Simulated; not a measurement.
# Ag2S: a single-point run

Wanted: a converged single-point run for Ag2S, and a check of what comes out. The structure is shown as the input types it. The cell is built on a prototype (antifluorite) and needn't be the phase found in nature.

Program: an electronic-structure code. Level of theory: density functional or hybrid calculation with the settings of its input, plane waves (as first typed). These are calculated values, not measurements.

### Step 1. The starting structure

The structure is cubic, space group Fm-3m (No. 225). Conventional cell: a = 6.193 Å, b = 6.193 Å, c = 6.193 Å, α = 90.00°, β = 90.00°, γ = 90.00°. S (site symmetry m-3m) is surrounded by 8 Ag at 2.68 Å. Ag (site symmetry -43m) is surrounded by 4 S at 2.68 Å.

Coordinates:

```xyz
3
Lattice="0.0000 3.0967 3.0967 3.0967 0.0000 3.0967 3.0967 3.0967 0.0000" Properties=species:S:1:pos:R:3 pbc="T T T"
S     0.0000    0.0000    0.0000
Ag    1.5483    1.5483    1.5483
Ag    4.6450    4.6450    4.6450
```

### Step 2. The run

The input, input.yaml:

```yaml
crystal:
  lattice:
    - [0.0, 3.0966612312, 3.0966612312]
    - [3.0966612312, 0.0, 3.0966612312]
    - [3.0966612312, 3.0966612312, 0.0]
  atoms:
    - { symbol: S, position: [0.0, 0.0, 0.0] }
    - { symbol: Ag, position: [0.25, 0.25, 0.25] }
    - { symbol: Ag, position: [0.75, 0.75, 0.75] }
kpoints:
  mp_grid: { grid: [6, 6, 6] }
hamiltonian:
  xc: pbe
scf:
  occupations: { method: fermi_dirac, width: 0.02 }
  n_extra_bands: 4
  max_iter: 65
output:
  forces: true
  stress: true
  eigenvalues: true
basis:
  ecutwfc: 120
```

Launch:

```
$ dft run input.yaml --threads 4 --pin off --max-ram 3686MiB --backend cpu --events-out ev --progress --plain --runs-dir out
```

Q: Will this input give a usable result? If not, why, and what should change?

The program finished normally, with warnings (cutoff below recommended). Its log warns: «basis.ecutwfc = 120 eV is below the records' recommended 420 eV ...»

The suspect setting: basis.ecutwfc is 120. With so few plane waves the basis is incomplete by a wide margin. The potentials' recommended cutoff is 420 eV.

To check: delete basis.ecutwfc (the default then holds).

Of two timed runs behind this (inputs of 3 atoms), the shorter needed 0.87 s of wall time and the longer 0.97 s, on 4 threads of Arm Neoverse N1. Among them: PBE single point, 0.87 s. The hosts were shared, so the times are rough. The program was a development build.
